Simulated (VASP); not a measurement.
# C in VASP: how settings move the LDA single point

The LDA single point of C built on the diamond prototype is repeated with altered inputs. Which of them can be trusted?

Program: VASP 6.6.1. PAW datasets, plane waves. No spin polarisation (in the reference) and no zero-point or thermal motion.

## Step 1: The cell

The cell comes from an earlier relaxation with r2SCAN in another program. Some of the altered inputs switch spin polarisation on.

It is cubic, Fd-3m (No. 227); a = 3.560 Å in the conventional setting, 5.64 Å³ an atom. C has 4 C at 1.54 Å.

The structure in full:

```
CELL_PARAMETERS angstrom
0.00000 1.78012 1.78012
1.78012 0.00000 1.78012
1.78012 1.78012 0.00000
ATOMIC_POSITIONS crystal
C 0.00000 0.00000 0.00000
C 0.25000 0.25000 0.25000
```

## Step 2: Reference

INCAR

```
ENCUT = 520.000000
SIGMA = 0.010000
EDIFF = 1.00e-07
GGA = CA
PREC = Accurate
IBRION = -1
ISIF = 2
ISMEAR = 0
NBANDS = 11
NELM = 120
NSW = 0
LASPH = .TRUE.
LCHARG = .TRUE.
LELF = .TRUE.
LWAVE = .FALSE.
LREAL = .FALSE.
```

KPOINTS

```
KPOINTS created by Atomic Simulation Environment
0
Gamma
12 12 12
0 0 0
```

POSCAR

```
C
 1.0000000000000000
     0.0000000000000000    1.7801241435693234    1.7801241435693234
     1.7801241435693234   -0.0000000000000000    1.7801241435693234
     1.7801241435693234    1.7801241435693234   -0.0000000000000000
 C
   2
Cartesian
  0.0000000000000000  0.0000000000000000 -0.0000000000000000
  0.8900620717846617  0.8900620717846617  0.8900620717846617
```

A file KPOINTS_OPT adds named points for the levels; it doesn't enter the self-consistent loop.

Potentials: the recommended LDA PAW datasets, 8 valence electrons.

Run with:

```console
$ mpirun -np 1 vasp_std
```

## Step 3: Try 1

INCAR

```
ENCUT = 520.000000
SIGMA = 0.010000
EDIFF = 1.00e-07
GGA = CA
PREC = Accurate
IBRION = -1
ISIF = 2
ISMEAR = 0
NBANDS = 11
NSW = 0
LASPH = .TRUE.
LCHARG = .FALSE.
LWAVE = .FALSE.
LREAL = .FALSE.
ALGO = VeryFast
NELM = 69
```

KPOINTS is that of step 2.

POSCAR is that of step 2.

## Step 4: Try 2

INCAR

```
SIGMA = 0.010000
EDIFF = 1.00e-07
GGA = CA
PREC = Accurate
IBRION = -1
ISIF = 2
ISMEAR = 0
NBANDS = 11
NSW = 0
LASPH = .TRUE.
LCHARG = .FALSE.
LWAVE = .FALSE.
LREAL = .FALSE.
ENCUT = 400
AMIX = 0.8
NELM = 97
```

KPOINTS is that of step 2.

POSCAR is that of step 2.

## Step 5: Try 3

INCAR

```
ENCUT = 520.000000
SIGMA = 0.010000
EDIFF = 1.00e-07
GGA = CA
PREC = Accurate
IBRION = -1
ISIF = 2
ISMEAR = 0
NBANDS = 11
NSW = 0
LASPH = .TRUE.
LCHARG = .FALSE.
LWAVE = .FALSE.
LREAL = .FALSE.
NELM = 63
ISPIN = 2
MAGMOM = 1.0
```

KPOINTS is that of step 2.

POSCAR is that of step 2.

What does the calculation give? Wanted: for each run, changed; ending; energy change; pressure; electronic steps; usable.

**Answer**, as computed:

| run | changed | ending | energy change (meV/atom) | pressure (GPa) | gap on the mesh (eV; negative: overlap) | electronic steps | time | usable |
| --- | --- | --- | --- | --- | --- | --- | --- | --- |
| ref. | – | converged | 0 | -9.3 | 4.14 | 11 | 7.4 s | yes |
| 1 | ALGO = VeryFast, NELM = 69 | converged | 0.0 | -9.3 | 4.14 | 18 | 8.5 s | yes |
| 2 | ENCUT = 400, AMIX = 0.8, NELM = 97 | converged | -6.1 | -13.1 | 4.12 | 11 | 3.2 s | no |
| 3 | ISPIN = 2, MAGMOM = 1 | refused | – | – | – | – | 0.8 s | no |

What this shows: Of 3 altered inputs, 1 gave no result, 1 ended normally on a faulty or unsound input, 1 gave usable results.
